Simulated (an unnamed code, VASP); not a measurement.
**AlN in VASP and in the unnamed code**

```
CELL_PARAMETERS angstrom
3.11370 0.00000 0.00000
-1.55685 2.69654 0.00000
0.00000 0.00000 23.80000
ATOMIC_POSITIONS crystal
Al 0.33333 0.66667 0.37815
N 0.66667 0.33333 0.37815
```

The cell was built by a generator and needn't be a form met in nature.

Alike in both runs: functional PBEsol; k mesh 9 × 9 × 1; occupations gaussian, width 0.02 eV; no spin polarisation.

The unnamed code relaxed the structure, and its values are those at the end. VASP's run is a single point on that final structure, the one shown.

```csv
,VASP,unnamed code
version,VASP 6.6.1,unnamed code
potentials or method,"VASP PAW PBE potentials, release 64 (Al, N)","scalar-relativistic, plane waves, PAW"
plane-wave cutoff (eV),520,420
valence electrons in the cell,8,8
```

The unnamed code gave:

| Property | Result |
| --- | --- |
| gap on the k mesh at the Fermi level (eV) | 2.98 |
| least direct gap on the mesh (eV) | 3.68 |

Task: What did VASP give for the same quantities?

Result: gap on the k mesh at the Fermi level (eV): 2.98; least direct gap on the mesh (eV): 3.67.

The functional is the same, so the differences come from potentials, cutoffs and numerics. The unnamed code warned: «xc_potential_rough_in_thin_density».

 A hybrid or GW would open this gap; PBEsol tends to underestimate it.

How long it took:

- unnamed code: 1.6 s of wall time on 4 threads of an Intel Xeon 6975P-C (Granite Rapids), started by `dft run input.yaml --threads 4 --pin off --max-ram 9216MiB --backend cpu --events-out ev --progress --plain --runs-dir out`.

Each time is that of a single run on a host shared with other jobs, which can slow it. The unnamed code's time covers its whole relaxation, of 2 steps. The unnamed code was a development build. These times show the scale of the cost.
